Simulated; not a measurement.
Level of theory: DFT PBE, scalar-relativistic, plane waves, PAW. Each cell gets a short relaxation within its symmetry: 420 eV, a coarse mesh through Γ, smearing of 0.15 eV, at most 16 steps to 0.08 eV/Å and 0.8 GPa. Magnetic atoms start with parallel moments. Energies are free energies per atom, good to about 0.1 eV/atom between metallic cells, end volumes are rough, and groups of ends are read at 0.1 Å.

Two unrelaxed guesses for Mn3AlN3:

A.

```yaml
crystal:
  lattice:
    - [3.34096, 0.00000, 0.00000]
    - [0.00000, 3.34096, 0.00000]
    - [0.00000, 0.00000, 8.03797]
  atoms:
    - { symbol: Mn, position: [0.50000, 0.50000, 0.16807] }
    - { symbol: Mn, position: [0.50000, 0.50000, 0.83193] }
    - { symbol: Mn, position: [0.00000, 0.00000, 0.50000] }
    - { symbol: Al, position: [0.00000, 0.00000, 0.00000] }
    - { symbol: N, position: [0.00000, 0.50000, 0.00000] }
    - { symbol: N, position: [0.50000, 0.00000, 0.00000] }
    - { symbol: N, position: [0.50000, 0.50000, 0.50000] }
```

B.

```yaml
crystal:
  lattice:
    - [4.35450, 0.00000, 0.00000]
    - [0.00000, 4.35450, 0.00000]
    - [0.00000, 0.00000, 4.35450]
  atoms:
    - { symbol: Mn, position: [0.00000, 0.50000, 0.50000] }
    - { symbol: Mn, position: [0.50000, 0.00000, 0.50000] }
    - { symbol: Mn, position: [0.50000, 0.50000, 0.00000] }
    - { symbol: Al, position: [0.00000, 0.00000, 0.00000] }
    - { symbol: N, position: [0.50000, 0.00000, 0.00000] }
    - { symbol: N, position: [0.00000, 0.50000, 0.00000] }
    - { symbol: N, position: [0.00000, 0.00000, 0.50000] }
```

Question: Does the order of the two change on relaxation?

Answer: As given, B is lower by 0.95 eV/atom. Relaxed, B is lower by 0.66 eV/atom, so the order holds. A goes from P4/mmm at 12.8 Å³/atom to P4/mmm at 11.8 Å³/atom and gains 0.53 eV/atom. B goes from Pm-3m at 11.8 Å³/atom to Pm-3m at 9.4 Å³/atom and gains 0.24 eV/atom. The closest pair in A goes from Al–N at 1.67 Å to Al–N at 1.83 Å. The closest pair in B goes from Al–N and Mn–N at 2.18 Å to Al–N and Mn–N at 2.02 Å. At the end: counting N atoms around Al and Mn (those within 1.25 times the shortest such distance or 1.15 times the sum of covalent radii; the shortest distance is added where it is long for a bond; a slash parts the counts of unlike sites), A has Mn 4 from 2.6 Å/1+4, Al 4 and B has Mn 4, Al 6.

Other magnetic orders may lie lower.

Cost: of two of the runs behind this (PBE cell relaxation; inputs of 7 atoms), the shorter took 18 s of wall time and the longer 80 s, on one thread of Intel Xeon Platinum 8124M (Skylake/Cascade Lake). Launch command: `dft run input.yaml --threads 1 --pin off --max-ram 2560MiB --backend cpu --events-out ev --progress --plain --runs-dir out`. The hosts were shared, so the times are rough. The program was a development build.
